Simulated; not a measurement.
Relaxed free-standing sheet of HfS₂ (a trial structure of the 1T type):

```xyz
3
Lattice="3.6180 0.0000 0.0000 -1.8090 3.1332 0.0000 0.0000 0.0000 32.0000" Properties=species:S:1:pos:R:3 pbc="T T F"
Hf    0.0000    0.0000   16.0000
S     0.0000    2.0888   17.4557
S     1.8090    1.0444   14.5443
```

All numbers below come from DFT PBE+D3(BJ), scalar-relativistic, plane waves, PAW. Cutoff 420 eV; k points 12×12×1 on the computed 3-atom cell (Γ-centred); Gaussian smearing, width 0.02 eV; no spin polarisation. The sheet is isolated along c (Coulomb cut-off).

| Item | Value |
| --- | --- |
| Band gap on the sampled k points | 1.21 eV |
| Least direct gap | 2.06 eV |
| Ionisation potential from the Kohn-Sham band edge | 6.34 eV |
| Electron affinity from the Kohn-Sham band edge | 5.13 eV |
| Bader charges (e) | Hf1 2.14, S2 -1.07, S3 -1.07 |

Path Γ–M–K–Γ, 16 steps a segment, one row in 4; levels in eV from the Fermi level, bands counted among those of the PAW valence electrons:

```csv
k (1/Å),point,band 17,band 18,band 19,band 20,band 21,band 22
0.000,Γ,-1.53,-0.60,-0.60,1.45,1.45,2.16
0.251,,-1.61,-1.22,-1.00,1.42,1.96,2.49
0.501,,-2.98,-1.50,-1.18,1.03,2.74,3.05
0.752,,-2.98,-1.72,-1.67,0.71,3.31,3.50
1.003,M,-2.95,-1.93,-1.66,0.60,3.56,3.65
1.147,,-2.93,-2.00,-1.94,0.90,3.48,3.56
1.292,,-2.86,-2.54,-2.01,1.46,3.31,3.36
1.437,,-2.69,-2.56,-2.20,1.99,3.01,3.22
1.582,K,-2.51,-2.51,-2.42,2.22,3.01,3.01
1.871,,-2.77,-2.75,-1.85,2.03,2.47,3.55
2.160,,-2.73,-2.19,-1.22,1.78,2.02,3.53
2.450,,-1.78,-1.19,-1.17,1.70,1.72,2.64
2.739,Γ,-1.53,-0.60,-0.60,1.45,1.45,2.16
```

Spin-orbit coupling is left out, which matters for the bands of heavy elements.

Cost: 1 run of about 1.3 core-minutes, on AMD EPYC 7R43 (Zen 3) (shared hosts).